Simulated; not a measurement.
**LiBr: a single-point run**

The task is a single-point run on LiBr. The structure is shown as the input types it.

Method: density functional or hybrid calculation with the settings of its input, plane waves (as first typed).

3 further runs of the same task are left out: 1 for a known fault of the program, 2 that didn't finish.

**1. The starting structure**

The structure is cubic, space group Fm-3m (No. 225). The conventional cell has a = 5.479 Å, b = 5.479 Å, c = 5.479 Å, α = 90.00°, β = 90.00°, γ = 90.00°. Around Li (site symmetry m-3m) lie 6 Br at 2.74 Å. Around Br (site symmetry m-3m) lie 6 Li at 2.74 Å.

As a file:

```
CELL_PARAMETERS angstrom
0.00000 2.73957 2.73957
2.73957 0.00000 2.73957
2.73957 2.73957 0.00000
ATOMIC_POSITIONS crystal
Li 0.00000 0.00000 0.00000
Br 0.50000 0.50000 0.50000
```

**2. Input and run**

Contents of input.yaml:

```yaml
crystal:
  lattice:
    - [0.0, 2.7395650436, 2.7395650436]
    - [2.7395650436, 0.0, 2.7395650436]
    - [2.7395650436, 2.7395650436, 0.0]
  atoms:
    - { symbol: Li, position: [0.0, 0.0, 0.0] }
    - { symbol: Br, position: [0.5, 0.5, 0.5] }
kpoints:
  mp_grid: { grid: [2, 4, 6] }
hamiltonian:
  xc: pbe
scf:
  occupations: { method: fixed }
  n_extra_bands: 4
output:
  forces: true
  stress: true
  eigenvalues: true
```

The run is started by

```sh
$ dft run input.yaml --threads 4 --pin off --max-ram 3686MiB --backend cpu --events-out ev --progress --plain --runs-dir out
```

What happens when this is run?

The program finished normally, with warnings (symmetry narrowed by mesh). Its log warns: «crystal.symmetry: narrowed to the stabiliser of the k-point mesh — unitary ops 48 → 4; excluded 44 operations that carry a point of the 2×4×6 mesh (shift [0, 0 ...»

In the input, kpoints.mp_grid.grid is [2, 4, 6]. The mesh has lower symmetry than the crystal, so equivalent directions are sampled differently.

To check: set kpoints.mp_grid.grid to [6, 6, 6].

Time and hardware: of two timed runs behind this (inputs of 2 atoms), the shorter needed 0.77 s of wall time and the longer 0.85 s, on 4 threads (processor not recorded). Of these: PBE single point, 0.77 s. The program was a development build.
